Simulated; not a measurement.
input.yaml

```yaml
crystal:
  lattice:
    - [2.4273810169, 0.0, 0.0]
    - [-1.2136905084, 2.1021736253, 0.0]
    - [0.0, 0.0, 3.9230481315]
  atoms:
    - { symbol: Co, position: [0.3333333333, 0.6666666667, 0.25], spin: 1.556 }
    - { symbol: Co, position: [0.6666666667, 0.3333333333, 0.75], spin: 1.556 }
hamiltonian:
  xc: lda
  pseudopotentials:
    kind: paw
    paw:
      Co: "pseudopotentials/Co.paw"
basis:
  ecutwfc: 420
  fft_grid_basis: typed
kpoints:
  mp_grid: { grid: [24, 24, 13], shift: [0, 0, 0] }
magnetization:
  spin_polarized: true
scf:
  occupations: { method: fermi_dirac, width: 0.05 }
```

Terminal output

```
Warning: the record states the generating functional pbe (its physics header spells it `PBE`), which answers neither for hamiltonian.xc's functional nor for the lda family's — results may be inconsistent (PPs are generated against a specific XC)
Engine: dft, x86_64-unknown-linux-gnu
Pseudopotentials: kind: paw
Pseudopotential: Co, paw, valence charge 17, recommended cutoff 420 eV (normal) 
Functional definition: SPW92
  exchange = slater_x
  correlation = pw_c
Crystal: 2 atoms, lattice volume = 20.018 Å³
Basis set: ecut = 420 eV, 391 PW (Γ)
Bands: 23, of which v1, the nominal top of the filled ones, is band 17 counted from 1 (16 counted from 0)
Symmetry: 24 space group operations
Space group: P63/mmc (ITA 194), of the structure as read, at distance tolerance 2.7e-5 Å
Magnetic group: BNS 194.263 (UNI 1493), of the structure as read, at distance tolerance 2.7e-5 Å
k-points: 427 of 7488
Non-local potential: Co, projectors of the file, l = 0: 3, l = 1: 2, l = 2: 3, l = 3: 1
PAW form: soft (Blöchl's): semilocal exchange-correlation on the pseudo side does not see the compensation charge
PAW frozen core: Co, regenerated for the run's functional, and the local potential with it (the file was generated under x = pbe(κ = 0.804, μ = 0.2195149727645171), c = pbe(β = 0.06672455060314922))
PAW one-centre angular grid: Co, 590 points (default); XC on 64 Gauss nodes
Initial density: superposition of atomic densities (chi_scale 0.1, normalization cell)
Starting moments: Σ|m| = 3.112 μB on 2 of 2 sites
Initial wavefunctions: pseudopotential atomic-orbital guess
Functional: x = slater, c = lda
SCF iter   1: F=—  HF=-10125.011764 eV  |F-HF|=—  |Δ(HF+E_count)|=         —  Δρ=1.03e-1 (↑8.11e-2 ↓1.03e-1)  dr2=3.73e0  dr2_m=4.07e-2  M=2.732 μB ∫|m|=2.813 μB  β_m=0.30  ethr=3.10e-3  ⟨swp⟩=5.3  Hψ=73894  notcnv=0
Mixer restart at iter 1: flushing history
SCF iter   2: F=—  HF=-10123.819786 eV  |F-HF|=—  |Δ(HF+E_count)|=    1.19e0  Δρ=6.45e-2 (↑3.09e-2 ↓6.45e-2)  dr2=2.23e-1  dr2_m=4.00e-1  M=3.149 μB ∫|m|=3.268 μB  β_m=0.35  ethr=3.10e-3  ⟨swp⟩=2.8  Hψ=42128  notcnv=0  defer=366
SCF iter   3: F=—  HF=-10124.388630 eV  |F-HF|=—  |Δ(HF+E_count)|=   5.69e-1  Δρ=4.58e-2 (↑4.58e-2 ↓2.03e-2)  dr2=5.60e-2  dr2_m=1.95e-1  M=3.148 μB ∫|m|=3.290 μB  β_m=0.51  ethr=6.55e-4  ⟨swp⟩=2.1  Hψ=30343  notcnv=0  defer=372
SCF iter   4: F=—  HF=-10125.232335 eV  |F-HF|=—  |Δ(HF+E_count)|=   8.44e-1  Δρ=2.79e-2 (↑2.79e-2 ↓3.84e-3)  dr2=7.66e-2  dr2_m=4.43e-2  M=3.082 μB ∫|m|=3.248 μB  β_m=0.76  ethr=1.65e-4  ⟨swp⟩=2.9  Hψ=40642  notcnv=0  defer=367
SCF iter   5: F=—  HF=-10125.521781 eV  |F-HF|=—  |Δ(HF+E_count)|=   2.89e-1  Δρ=1.84e-2 (↑1.84e-2 ↓4.99e-3)  dr2=6.38e-2  dr2_m=8.62e-3  M=3.044 μB ∫|m|=3.227 μB  β_m=0.88  ethr=1.65e-4  ⟨swp⟩=2.2  Hψ=33325  notcnv=0  defer=352
SCF iter   6: F=—  HF=-10125.541738 eV  |F-HF|=—  |Δ(HF+E_count)|=   2.00e-2  Δρ=4.97e-3 (↑4.07e-3 ↓4.97e-3)  dr2=6.69e-5  dr2_m=3.72e-3  M=3.027 μB ∫|m|=3.216 μB  β_m=0.94  ethr=1.65e-4  ⟨swp⟩=2.3  Hψ=36016  notcnv=0  defer=368
SCF iter   7: F=—  HF=-10125.542207 eV  |F-HF|=—  |Δ(HF+E_count)|=   4.69e-4  Δρ=2.06e-3 (↑1.31e-3 ↓2.06e-3)  dr2=6.36e-5  dr2_m=5.17e-4  M=3.025 μB ∫|m|=3.216 μB  β_m=0.97  ethr=1.97e-7  ⟨swp⟩=2.3  Hψ=36623  notcnv=0  defer=363
SCF iter   8: F=—  HF=-10125.542192 eV  |F-HF|=—  |Δ(HF+E_count)|=   1.49e-5  Δρ=7.73e-4 (↑5.79e-4 ↓7.73e-4)  dr2=6.37e-6  dr2_m=8.34e-5  M=3.026 μB ∫|m|=3.218 μB  β_m=0.98  ethr=1.87e-7  ⟨swp⟩=1.5  Hψ=23929  notcnv=0  defer=363
SCF iter   9: F=—  HF=-10125.542188 eV  |F-HF|=—  |Δ(HF+E_count)|=   3.37e-6  Δρ=1.78e-4 (↑1.18e-4 ↓1.78e-4)  dr2=5.11e-7  dr2_m=3.99e-6  M=3.026 μB ∫|m|=3.219 μB  β_m=0.99  ethr=1.87e-8  ⟨swp⟩=1.5  Hψ=24192  notcnv=0  defer=363
SCF iter  10: F=—  HF=-10125.542188 eV  |F-HF|=—  |Δ(HF+E_count)|=   3.25e-7  Δρ=5.52e-6 (↑3.36e-6 ↓5.52e-6)  dr2=8.50e-9  dr2_m=3.39e-10  M=3.026 μB ∫|m|=3.219 μB  β_m=0.89  ethr=1.50e-9  ⟨swp⟩=1.5  Hψ=26258  notcnv=0  defer=363
SCF iter  11: F=-10125.542188 eV  HF=-10125.542188 eV  |F-HF|=1.86e-10  |Δ(HF+E_count)|=   1.93e-9  Δρ=1.44e-6 (↑8.21e-7 ↓1.44e-6)  dr2=1.92e-10  dr2_m=3.59e-11  M=3.026 μB ∫|m|=3.219 μB  ethr=2.50e-11  ⟨swp⟩=1.0  Hψ=53933  notcnv=0
SCF 1 converged in 11 iterations: F = -10125.542188 eV  dr2 = 1.92e-10
SCF converged after 11 iterations
Magnetization: 3.0264 μB (18.5132 up, 15.4868 down)
Absolute magnetization: 3.2199 μB (∫|ρ↑−ρ↓|, with the PAW one-centre terms)
Spin contamination: 0.0310 ħ² per cell (⟨S²⟩ above its minimum at these occupations)
Per-site moments (μB) at R_I (Å): [(1.5581000771318514, 0.9944275846828939), (1.5581000771318516, 0.9944275846828939)]
Free energy (F): -10125.542188 eV
Harris-Foulkes:  -10125.542188 eV  (|F-HF|=1.86e-10)
Internal energy: -10125.528573 eV  (E = F + TS)
E sigma→0 (E₀):  -10125.535380 eV
Entropy (-TS):   -0.013615 eV (-6.808 meV/atom)
Fermi energy:    20.091082 eV
--- Per-component energies (eV) ---
  E_band       = -434.195380
  E_kinetic    = 912.856832
  E_local      = -5441.998043  (includes V_loc(G=0)·N_el)
  E_nonlocal   = 918.517193
  E_hartree    = 2283.468312
  E_xc         = -317.062844
  E_vxc        = -411.641601  (∫ρ·V_xc dr)
  E_paw        = -2905.195757  (= ΣΔE_a)
  E_vpaw       = -978.866061  (= ΣTr[D̂ρ^β])
  E_aug_tail   = 0.000067  (compensation charges beyond the density's cutoff)
  E_ewald      = -5576.950833
  E_core_change = 0.836501  (= ΣΔE_core)
  E_smearing   = -0.013615  (= −TS)
  E_closure    = -0.000000  (closes the sum)
  Σ components = -10125.542188   (vs F -10125.542188, Δ=0.00e0)
```

Run time: a run of the calculation behind this (2 atoms in its input) took 10 s on 4 threads (processor not recorded). The program was a development build.
